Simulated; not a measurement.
Mg2Si in the antifluorite structure, relaxed with r2SCAN in a PAW code. The symmetry is Fm-3m (No. 225, cubic); a = 6.338 Å in the conventional setting, 21.22 Å³ an atom. Si is surrounded by 8 Mg at 2.74 Å; Mg is surrounded by 4 Si at 2.74 Å.

The axes x, y and z are those of this cell:
```xyz
3
Lattice="0.0000 3.1690 3.1690 3.1690 0.0000 3.1690 3.1690 3.1690 0.0000" Properties=species:S:1:pos:R:3 pbc="T T T"
Si    0.0000    0.0000    0.0000
Mg    1.5845    1.5845    1.5845
Mg    4.7534    4.7534    4.7534
```

Unstrained: With r2SCAN the valence top lies at Γ and the conduction bottom at X, 0.445 eV higher; the smallest vertical gap, at X, is 2.481 eV. HSE06 gives an indirect gap of 0.562 eV, from Γ to X; the least direct gap is 2.538 eV at Γ. Meshes: r2SCAN 8×8×8, HSE06 6×6×6. Strains are changes of length per length. After each strain the atoms were relaxed again with r2SCAN within the symmetry that the strain leaves, so tilts or polar shifts that break it weren't tested; points keep the names that they have in the unstrained zone. The values are computed, spin-unpolarised, and not measurements.

(1) Estimate what epitaxial +1.0 % in the plane normal to [111], free normal strain -0.43 % does to the gap.

(2) Apply epitaxial -3.0 % in the plane normal to [111], free normal strain +1.28 %. How far does the gap move, against the unstrained cell?

(3) For epitaxial +2.0 % in the plane normal to [111], how far does the free direction move, and what happens to the gap?

(4) For epitaxial -1.0 % in the plane normal to [111], how far does the free direction move, and what happens to the gap?

(5) For epitaxial +4.0 % in the plane normal to [111], how far does the free direction move, and what happens to the gap?

(6) For epitaxial -4.0 % in the plane normal to [111], how far does the free direction move, and what happens to the gap?

(7) Apply epitaxial -2.0 % in the plane normal to [111], free normal strain +0.83 %. How far does the gap move, against the unstrained cell?

(8) Estimate what epitaxial +3.0 % in the plane normal to [111], free normal strain -1.13 % does to the gap.

(9) Order the strained cells by their HSE06 gap, smallest first.
A. epitaxial +1.0 % in the plane normal to [111]
B. epitaxial +3.0 % in the plane normal to [111]
C. epitaxial +2.0 % in the plane normal to [111]
D. epitaxial -1.0 % in the plane normal to [111]
E. epitaxial -2.0 % in the plane normal to [111]
F. epitaxial -3.0 % in the plane normal to [111]
G. epitaxial -4.0 % in the plane normal to [111]
H. epitaxial +4.0 % in the plane normal to [111]

Answers

(1) r2SCAN: the gap goes from 0.445 to 0.400 eV (-0.045 eV); with r2SCAN the top three valence levels at Γ, degenerate before, become 1+2 from the top over 74 meV. HSE06: the gap goes from 0.562 to 0.518 eV (-0.044 eV). The r2SCAN energy rises by 1.8 meV an atom.

(2) r2SCAN: the gap goes from 0.445 to 0.224 eV (-0.221 eV); with r2SCAN the top three valence levels at Γ, degenerate before, become 2+1 from the top over 285 meV. HSE06: the gap goes from 0.562 to 0.345 eV (-0.217 eV). The r2SCAN energy rises by 18.0 meV an atom.

(3) The normal strain at zero normal stress is -0.77 %, 0.39 of the in-plane strain with the sign turned. r2SCAN: the gap goes from 0.445 to 0.342 eV (-0.103 eV); with r2SCAN the top three valence levels at Γ, degenerate before, become 1+2 from the top over 132 meV. HSE06: the gap goes from 0.562 to 0.460 eV (-0.102 eV).

(4) The normal strain at zero normal stress is +0.44 %, 0.44 of the in-plane strain with the sign turned. r2SCAN: the gap goes from 0.445 to 0.389 eV (-0.056 eV); with r2SCAN the top three valence levels at Γ, degenerate before, become 2+1 from the top over 85 meV. HSE06: the gap goes from 0.562 to 0.507 eV (-0.055 eV).

(5) The normal strain at zero normal stress is -1.49 %, 0.37 of the in-plane strain with the sign turned. r2SCAN: the gap goes from 0.445 to 0.199 eV (-0.246 eV); with r2SCAN the top three valence levels at Γ, degenerate before, become 1+2 from the top over 222 meV. HSE06: the gap goes from 0.562 to 0.318 eV (-0.244 eV).

(6) The normal strain at zero normal stress is +1.75 %, 0.44 of the in-plane strain with the sign turned. r2SCAN: the gap goes from 0.445 to 0.123 eV (-0.322 eV); so small a gap is at the limit of these settings; with r2SCAN the top three valence levels at Γ, degenerate before, become 2+1 from the top over 406 meV. HSE06: the gap goes from 0.562 to 0.245 eV (-0.317 eV).

(7) r2SCAN: the gap goes from 0.445 to 0.313 eV (-0.132 eV); with r2SCAN the top three valence levels at Γ, degenerate before, become 2+1 from the top over 178 meV. HSE06: the gap goes from 0.562 to 0.434 eV (-0.128 eV). The r2SCAN energy rises by 7.8 meV an atom.

(8) r2SCAN: the gap goes from 0.445 to 0.272 eV (-0.173 eV); with r2SCAN the top three valence levels at Γ, degenerate before, become 1+2 from the top over 182 meV. HSE06: the gap goes from 0.562 to 0.390 eV (-0.172 eV). The r2SCAN energy rises by 15.5 meV an atom.

(9) G (0.25 eV), H (0.32 eV), F (0.35 eV), B (0.39 eV), E (0.43 eV), C (0.46 eV), D (0.51 eV), A (0.52 eV).

The meshes of the hybrids are coarse, so their gaps aren't converged to the digits shown.

The splittings at Γ are without spin-orbit coupling, which regroups them where it is of like size or larger.

Wall time of the runs with 3 atoms in the input: r2SCAN single point (9 runs), 2.1 to 3.9 s each on 2 threads; HSE06 single point (9 runs), 14 to 18 s each on one NVIDIA H100 GPU, with 2 threads. They ran on 2 threads of AMD EPYC 7R13 (Zen 3), plus one NVIDIA H100 GPU for 9 of the runs. Each time covers all that its run computed. The hosts were shared, and the program was a development build.
